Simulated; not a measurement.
Computed with DFT PBE, scalar-relativistic, plane waves, PAW. Settings: cutoff 420 eV, Γ-centred meshes spaced at most about 0.3 Å⁻¹, and about 0.25 Å⁻¹ or finer for metals (2π included), Gaussian smearing. No spin polarisation.

All energies are static (0 K, no zero-point motion).

Two forms of Nb3WC4 were relaxed alike.

1.

```cif
data_structure
_symmetry_space_group_name_H-M 'I4/mmm'
_symmetry_Int_Tables_number 139
_cell_length_a 4.4526
_cell_length_b 4.4526
_cell_length_c 8.9145
_cell_angle_alpha 90.000
_cell_angle_beta 90.000
_cell_angle_gamma 90.000
_cell_volume 176.73
loop_
_atom_site_label
_atom_site_type_symbol
_atom_site_symmetry_multiplicity
_atom_site_Wyckoff_symbol
_atom_site_fract_x
_atom_site_fract_y
_atom_site_fract_z
_atom_site_occupancy
Nb1 Nb 4 d 0.00000 0.50000 0.25000 1
Nb2 Nb 2 b 0.50000 0.50000 0.00000 1
W1 W 2 a 0.00000 0.00000 0.00000 1
C1 C 4 c 0.00000 0.50000 0.00000 1
C2 C 4 e 0.50000 0.50000 0.25205 1
```

2.

```cif
data_structure
_symmetry_space_group_name_H-M 'R-3m:H'
_symmetry_Int_Tables_number 166
_cell_length_a 3.1521
_cell_length_b 3.1521
_cell_length_c 30.8423
_cell_angle_alpha 90.000
_cell_angle_beta 90.000
_cell_angle_gamma 120.000
_cell_volume 265.39
loop_
_atom_site_label
_atom_site_type_symbol
_atom_site_symmetry_multiplicity
_atom_site_Wyckoff_symbol
_atom_site_fract_x
_atom_site_fract_y
_atom_site_fract_z
_atom_site_occupancy
Nb1 Nb 6 c 0.00000 0.00000 0.25078 1
Nb2 Nb 3 b 0.33333 0.66667 0.16667 1
W1 W 3 a 0.00000 0.00000 0.00000 1
C1 C 6 c 0.33333 0.66667 0.29361 1
C2 C 6 c 0.66667 0.33333 0.20900 1
```

Question: Which arrangement of the elements on these sites is preferred, and by what margin?

Answer: They are level within the accuracy (4 meV/atom apart, with cell 2 the lower in these runs). The two share one framework of sites and differ in which element sits where. Cell 1 has Nb and W ordered on rock salt sites, space group I4/mmm (No. 139), 11.0 Å³/atom and no gap on its mesh; cell 2 has Nb and W ordered on rock salt sites, space group R-3m (No. 166), 11.1 Å³/atom and no gap. Counting C atoms around Nb and W (those within 1.25 times the shortest such distance or 1.15 times the sum of covalent radii, 1.27 where that leaves under three), cell 1 and cell 2 both have Nb 6, W 6. In cell 1, around Nb on a site of symmetry -4m2 lie 6 C at 2.23 Å, 8 Nb at 3.15 Å and 4 W at 3.15 Å; W is surrounded by 6 C at 2.21–2.23 Å and 12 Nb at 3.15 Å; C on a site of symmetry mmm is surrounded by 2 W at 2.23 Å and 4 Nb at 2.23 Å; 2 more sites not described. In cell 2, around Nb on a site of symmetry 3m lie 6 C at 2.23–2.25 Å and 3 W at 3.13 Å; W is surrounded by 6 C at 2.19 Å and 6 Nb at 3.13 Å; around C on its first site lie 3 W at 2.19 Å and 3 Nb at 2.25 Å; 2 more sites not described. Both come from invented guesses. The lowest form computed isn't among them: it has space group P6_3/mmc (No. 194), 11.0 Å³/atom and lies 18 meV/atom below the best shown.

The k mesh leaves some 4 meV/atom of noise in the energy of each metallic cell. These runs have no spin–orbit coupling, which can matter for W. Cells relaxed within their symmetry can be saddle points.
